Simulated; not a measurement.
All numbers below come from DFT PBE, scalar-relativistic, plane waves, PAW. Settings: cutoff 420 eV, Γ-centred meshes spaced at most about 0.3 Å⁻¹, and about 0.25 Å⁻¹ or finer for metals (2π included), Gaussian smearing. No spin polarisation.

All energies are static (0 K, no zero-point motion).

Problem. Order these relaxed structures of InAg4Cl3 by energy, lowest first, with the energy over the lowest of them.
A. Space group R3m (No. 160), trigonal, a = 6.007 Å, c = 20.442 Å. In is surrounded by 3 Ag at 3.12 Å and 3 Cl at 3.52 Å; around Ag on a site of symmetry m lie 2 Cl at 2.66–2.80 Å, 3 Ag at 2.76–2.77 Å, 2 Cl at 3.09 Å, 1 In at 3.12 Å and 2 Ag at 3.24 Å; Ag on a site of symmetry 3m has 1 Cl at 2.47 Å and 3 Ag at 2.76 Å; Cl on its first site has 3 Ag at 2.66 Å; 2 more sites not described.
B. Space group Pmmm (No. 47), orthorhombic, a = 3.512 Å, b = 6.378 Å, c = 8.459 Å. Around In lie 4 Ag at 2.79 Å, 2 Ag at 3.19 Å and 2 In at 3.51 Å; around Ag on a site of symmetry mmm lie 4 Cl at 2.72 Å, 2 Cl at 3.19 Å and 2 Ag at 3.51 Å; Ag on a site of symmetry mm2 has 2 Cl at 2.70 Å, 2 In at 2.79 Å, 2 Cl at 3.19 Å and 2 Ag at 3.51 Å; Cl on a site of symmetry mm2 is surrounded by 4 Ag at 2.72–2.78 Å, 2 Ag at 3.19 Å and 2 Cl at 3.51 Å; 2 more sites not described.
C. Space group P-4m2 (No. 115), tetragonal, a = 3.685 Å, c = 15.545 Å. In has 4 Ag at 2.77 Å; Ag on its first site is surrounded by 2 Cl at 2.68 Å and 2 In at 2.77 Å; Ag on its second site is surrounded by 4 Cl at 2.63 Å; around Cl on a site of symmetry -4m2 lie 4 Ag at 2.63 Å; 1 more site not described.

Solution. A (0 meV/atom), C (34 meV/atom), B (84 meV/atom). Counting Cl atoms around Ag and In (those within 1.25 times the shortest such distance or 1.15 times the sum of covalent radii; a plus sign parts nearer from farther groups; the shortest distance is added where it is long for a bond; a slash parts the counts of unlike sites): A has In 3+6 from 3.5 Å, Ag 1/2+2; C has In 2 from 4.0 Å, Ag 2/4; B has In 10 from 4.2 Å, Ag 2+2/4/4+2. All come from invented guesses. The lowest form computed isn't among them: it has space group R3m (No. 160), 30.6 Å³/atom and lies 75 meV/atom below the best shown.

Cells relaxed within their symmetry can be saddle points. Some structure types and database cells were kept out of the candidates from the start, so a known form may be missing.
